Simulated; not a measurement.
# Polymorphs of Lu₃AlN₄

Level of theory: DFT PBE, scalar-relativistic, plane waves, PAW. Settings: cutoff 420 eV, Γ-centred meshes spaced at most about 0.3 Å⁻¹, and about 0.25 Å⁻¹ or finer for metals (2π included), Gaussian smearing. No spin polarisation.

Formation energies are uncorrected and refer to the elements' standard structures at the same level (N₂ as a molecule).

Temperature and zero-point effects are left out. Only the structures computed here compete, so a lower one can exist. Kohn–Sham gaps at this level usually fall short of measured ones.

Invented guesses were relaxed alike, and ends that match in structure were merged. ΔE counts from the first row. Coordination counts N atoms around Al and Lu (those within 1.25 times the shortest such distance or 1.15 times the sum of covalent radii; a plus sign parts nearer from farther groups; the shortest distance is added where it is long for a bond).

| # | reached from | type and space group | atoms | Å³/atom | coordination | ΔE (meV/atom) | gap on mesh (eV) |
| --- | --- | --- | --- | --- | --- | --- | --- |
| 1 | a cell proposed by chemical analogy | R-3m (No. 166) | 8 | 12.3 | Lu 6, Al 6 | 0 | 0.20 |
| 2 | Tb4CuPt3 type (Pm), changed on relaxing | Pmm2 (No. 25) | 8 | 12.6 | Lu 6, Al 1+4 | 36 | 0.38 |
| 3 | a cell proposed by chemical analogy | P4/mmm (No. 123) | 8 | 12.6 | Lu 6, Al 2+4 | 53 | 0.09 |
| 4 | Li3TaO4 type (I4/mmm) | I4/mmm (No. 139) | 8 | 12.5 | Lu 6, Al 2+4 | 71 | 0.34 |
| 5 | K3NaH4 type (Pm-3m) | Pm-3m (No. 221) | 8 | 12.6 | Lu 6, Al 6 from 2.3 Å | 101 | 0.00 |

The lowest: Space group R-3m (No. 166), trigonal, a = 3.274 Å, c = 31.742 Å. Around Lu on a site of symmetry -3m lie 6 N at 2.35 Å; around Lu on a site of symmetry 3m lie 6 N at 2.34–2.35 Å and 3 Al at 3.14 Å; Al has 6 N at 2.20 Å and 6 Lu at 3.14 Å; N on its first site is surrounded by 6 Lu at 2.35 Å; N on its second site has 3 Al at 2.20 Å and 3 Lu at 2.34 Å. Its energy over the elements is −1.489 eV/atom. A negative formation energy is needed for stability but isn't enough: competing phases decide. An observed structure of this formula, if there is one, may be missing.

```yaml
crystal:
  lattice:
    - [1.63686, 0.94504, 10.58061]
    - [-1.63686, 0.94504, 10.58061]
    - [0.00000, -1.89009, 10.58061]
  atoms:
    - { symbol: Lu, position: [0.50000, 0.50000, 0.50000] }
    - { symbol: Lu, position: [0.74549, 0.74549, 0.74549] }
    - { symbol: Lu, position: [0.25451, 0.25451, 0.25451] }
    - { symbol: Al, position: [0.00000, 0.00000, 0.00000] }
    - { symbol: N, position: [0.87719, 0.87719, 0.87719] }
    - { symbol: N, position: [0.12281, 0.12281, 0.12281] }
    - { symbol: N, position: [0.36869, 0.36869, 0.36869] }
    - { symbol: N, position: [0.63131, 0.63131, 0.63131] }
```

The second: Space group Pmm2 (No. 25), orthorhombic, a = 3.245 Å, b = 6.476 Å, c = 4.783 Å. Around Lu on a site of symmetry mm2 lie 6 N at 2.33–2.45 Å, 2 Al at 3.24 Å and 10 Lu at 3.25–3.34 Å; around Lu on a site of symmetry m lie 5 N at 2.28–2.33 Å, 1 N at 2.47 Å, 3 Lu at 3.14–3.25 Å and 2 Al at 3.17 Å; Al has 1 N at 1.95 Å, 4 N at 2.21 Å, 1 N at 2.83 Å, 10 Lu at 3.17–3.41 Å and 2 Al at 3.25 Å; N on a site of symmetry mm2 has 1 Al at 1.95 Å and 4 Lu at 2.28 Å; 2 more sites not described. Counting N atoms around Al and Lu, the first has Lu 6, Al 6 and the second has Lu 6, Al 1+4. Cells relaxed within their symmetry can be saddle points. Some candidate types were left out of the draw beforehand, so a known form may be missing.
